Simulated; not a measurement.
F started on an As site in zincblende BAs, 64 atoms, charge +1

These are results of an electronic-structure code, DFT, PBEsol, PAW, plane waves, not measurements.

Command:

```sh
dft run in.yaml --threads 8 --pin off --max-ram 118750MiB --runs-dir r --events-out ev --progress --plain --backend cuda --devices 0, --max-vram 170GiB
```

The input less its lattice and atoms (starting moments on atoms near the defect: 1 μB in all):

```yaml
crystal:
  symmetry: { detect: false }
kpoints:
  mp_grid: { grid: [1, 1, 1], shift: [0.25, 0.25, 0.25] }
hamiltonian:
  xc: pbesol
total_charge: 1
magnetization:
  spin_polarized: true
scf:
  occupations: { method: fermi_dirac, width: 0.01 }
relax:
  f_tol: 0.03
  max_steps: 80
  escape_saddle: false
  adjacent_minimum: "off"
output:
  forces: true
  eigenvalues: true
  populations: true
  charged_corrections: { epsilon: 9.8 }
```

Start:

```xyz
64
Lattice="9.5358 0.0000 0.0000 0.0000 9.5358 0.0000 0.0000 0.0000 9.5358" Properties=species:S:1:pos:R:3 pbc="T T T"
B     0.0038    9.5346    9.4818
B     9.5333    0.0271    4.7444
B     9.5117    4.7595    0.0048
B     0.0151    4.7693    4.7671
B     4.7686    0.0072    9.5313
B     4.7660    0.0179    4.7936
B     4.7890    4.7129    9.5310
B     4.7387    4.7597    4.7535
B     2.3797    2.3857    9.4851
B     2.3911    2.3654    4.7753
B     2.3666    7.1598    0.0230
B     2.3823    7.1433    4.7655
B     7.1191    2.3114    0.0043
B     7.1523    2.3868    4.7768
B     7.1582    7.1877    9.5269
B     7.1829    7.1428    4.7512
B     2.3471    9.5183    2.3812
B     2.3788    9.5258    7.1375
B     2.3816    4.7634    2.3739
B     2.3506    4.7627    7.1538
B     7.1513    0.0235    2.3926
B     7.1553    0.0047    7.1407
B     7.1359    4.7615    2.4062
B     7.1812    4.7565    7.1244
B     9.5203    2.3861    2.4319
B     0.0354    2.3844    7.0985
B     9.5308    7.1582    2.3972
B     0.0134    7.1417    7.1310
B     4.7587    2.3862    2.3760
B     4.7784    2.3998    7.0993
B     4.7449    7.1376    2.3880
B     4.7540    7.1748    7.1837
As    1.1596    1.1813    1.1739
As    1.1773    1.1925    5.9511
As    1.2077    5.9870    1.1927
As    1.1843    5.9690    5.9371
As    5.9610    1.2024    1.1801
As    5.9747    1.1882    5.9386
As    5.9547    5.9594    1.2226
As    3.5537    3.5776    1.1747
As    3.5601    3.5843    5.9743
As    3.5667    8.3482    1.1794
As    3.5480    8.3444    5.9827
As    8.3242    3.5774    1.2122
As    8.3463    3.5701    5.9803
As    8.3466    8.3461    1.1556
As    8.3015    8.3477    5.9461
As    3.5729    1.1795    3.5748
As    3.5506    1.1911    8.3606
As    3.5649    5.9182    3.5835
As    3.6015    5.9436    8.3396
As    8.3242    1.1951    3.5761
As    8.3307    1.1723    8.3516
As    8.3628    5.9527    3.5522
As    8.3840    5.9869    8.3360
As    1.1719    3.6027    3.5963
As    1.2100    3.5809    8.3262
As    1.2042    8.3494    3.5706
As    1.1645    8.3287    8.3367
As    5.9621    3.6031    3.6138
As    5.9694    3.5920    8.3523
As    5.9720    8.3544    3.5542
As    5.9712    8.3094    8.3731
F     5.9867    5.9592    5.9727
```

Steps:

| step | energy less the first (eV) | largest force component (eV/Å) |
| --- | --- | --- |
| start | 0.000 | 1.314 |
| 1 | -0.741 | 0.502 |
| 2 | -0.974 | 0.589 |
| 3 | -1.261 | 1.128 |
| 4 | -1.657 | 1.194 |
| 5 | -1.883 | 1.088 |
| 6 | -1.942 | 0.186 |
| 7 | -1.946 | 0.037 |
| 8 | -1.946 | 0.001 |

A structure on the way, about -0.97 eV from the start:

```
B As F
1.0
     9.53576    0.00000    0.00000
     0.00000    9.53576    0.00000
     0.00000    0.00000    9.53576
B As F
32 31 1
Direct
  0.99954 0.00043 0.00031
  0.99971 0.99987 0.49949
  0.99937 0.49973 0.99936
  0.00040 0.50014 0.49935
  0.49890 0.00041 0.00016
  0.49971 0.00051 0.49977
  0.49963 0.50057 0.99969
  0.49096 0.48946 0.48977
  0.24957 0.25028 0.00017
  0.24971 0.25017 0.49883
  0.24980 0.75107 0.00019
  0.24886 0.75010 0.50045
  0.75019 0.25077 0.99963
  0.74960 0.24899 0.49969
  0.74971 0.75047 0.00048
  0.75628 0.75635 0.49298
  0.24985 0.99995 0.25010
  0.24971 0.00006 0.75085
  0.25010 0.49951 0.24999
  0.24910 0.50024 0.74957
  0.75056 0.99961 0.25039
  0.74978 0.00098 0.75000
  0.74977 0.50051 0.24842
  0.75572 0.49313 0.75520
  0.99978 0.25024 0.24945
  0.99905 0.25066 0.75091
  0.99936 0.75065 0.25017
  0.00049 0.75022 0.75029
  0.49863 0.25001 0.24946
  0.49975 0.24920 0.74971
  0.50020 0.75002 0.24904
  0.49011 0.75949 0.75924
  0.12521 0.12544 0.12529
  0.12499 0.12564 0.62534
  0.12478 0.62535 0.12521
  0.12465 0.62515 0.62518
  0.62521 0.12546 0.12541
  0.62498 0.12502 0.62497
  0.62482 0.62549 0.12434
  0.37533 0.37564 0.12500
  0.37543 0.37549 0.62688
  0.37525 0.87539 0.12523
  0.37520 0.87508 0.62336
  0.87523 0.37541 0.12462
  0.87435 0.37567 0.62248
  0.87493 0.87510 0.12542
  0.87465 0.87489 0.62688
  0.37508 0.12530 0.37508
  0.37498 0.12556 0.87498
  0.37563 0.62778 0.37583
  0.37487 0.62391 0.87422
  0.87525 0.12499 0.37511
  0.87486 0.12589 0.87508
  0.87407 0.62344 0.37547
  0.87408 0.62702 0.87431
  0.12534 0.37517 0.37484
  0.12460 0.37559 0.87513
  0.12468 0.87528 0.37533
  0.12519 0.87549 0.87538
  0.62754 0.37500 0.37429
  0.62289 0.37584 0.87357
  0.62306 0.87443 0.37595
  0.62650 0.87567 0.87487
  0.62165 0.60356 0.61326
```

End:

```
B As F
1.0
     9.53576    0.00000    0.00000
     0.00000    9.53576    0.00000
     0.00000    0.00000    9.53576
B As F
32 31 1
Direct
  0.99998 0.00022 0.00002
  0.00098 0.00121 0.49950
  0.00096 0.49971 0.00100
  0.00076 0.50037 0.50018
  0.49946 0.00121 0.00101
  0.50014 0.00099 0.50018
  0.50014 0.50037 0.00080
  0.50000 0.50025 0.50003
  0.24982 0.25006 0.99974
  0.24964 0.24987 0.49927
  0.24951 0.75074 0.00081
  0.24945 0.74910 0.49921
  0.75051 0.24974 0.00080
  0.74887 0.24969 0.49921
  0.74980 0.75004 0.00142
  0.76843 0.76865 0.48256
  0.24983 0.99993 0.24987
  0.24951 0.00099 0.75056
  0.24964 0.49945 0.24968
  0.24944 0.49941 0.74891
  0.75052 0.00099 0.24955
  0.74979 0.00162 0.74983
  0.74887 0.49941 0.24948
  0.76841 0.48275 0.76845
  0.99970 0.25006 0.24986
  0.00076 0.24974 0.75054
  0.00077 0.75074 0.24955
  0.00138 0.75004 0.74984
  0.49923 0.24987 0.24968
  0.49918 0.24968 0.74891
  0.49918 0.74910 0.24948
  0.48252 0.76865 0.76846
  0.12506 0.12528 0.12509
  0.12560 0.12582 0.62493
  0.12559 0.62511 0.12563
  0.12534 0.62523 0.62503
  0.62489 0.12582 0.12564
  0.62499 0.12558 0.62503
  0.62500 0.62523 0.12537
  0.37478 0.37500 0.12511
  0.37422 0.37446 0.62442
  0.37537 0.87534 0.12516
  0.37461 0.87542 0.62284
  0.87511 0.37560 0.12515
  0.87519 0.37483 0.62284
  0.87529 0.87551 0.12554
  0.87605 0.87628 0.62766
  0.37478 0.12530 0.37482
  0.37537 0.12536 0.87515
  0.37422 0.62462 0.37425
  0.37460 0.62302 0.87523
  0.87512 0.12536 0.37541
  0.87528 0.12573 0.87532
  0.87519 0.62302 0.37464
  0.87603 0.62786 0.87606
  0.12508 0.37500 0.37482
  0.12512 0.37560 0.87515
  0.12513 0.87534 0.37540
  0.12550 0.87550 0.87533
  0.62439 0.37445 0.37425
  0.62280 0.37483 0.87523
  0.62280 0.87541 0.37465
  0.62762 0.87628 0.87608
  0.58585 0.58611 0.58587
```

The calculation finished and met its thresholds.

Time: 9.2 s of wall time on one NVIDIA GB200 with 8 processor threads, on a host shared with other runs; peak host memory 1.9 GiB.

(1) How much energy did the relaxation gain, and which atom moved most?

The moment started at 1 μB and ended at 1.0 μB; no other spin state is shown. The one k point has no symmetry partners, which can distort the end along one axis.

Answers

(1) 1.95 eV in 8 steps, from a start with small random displacements; atom 64 (F) moved 0.67 Å, the median atom 0.03 Å (drift of the whole cell removed).
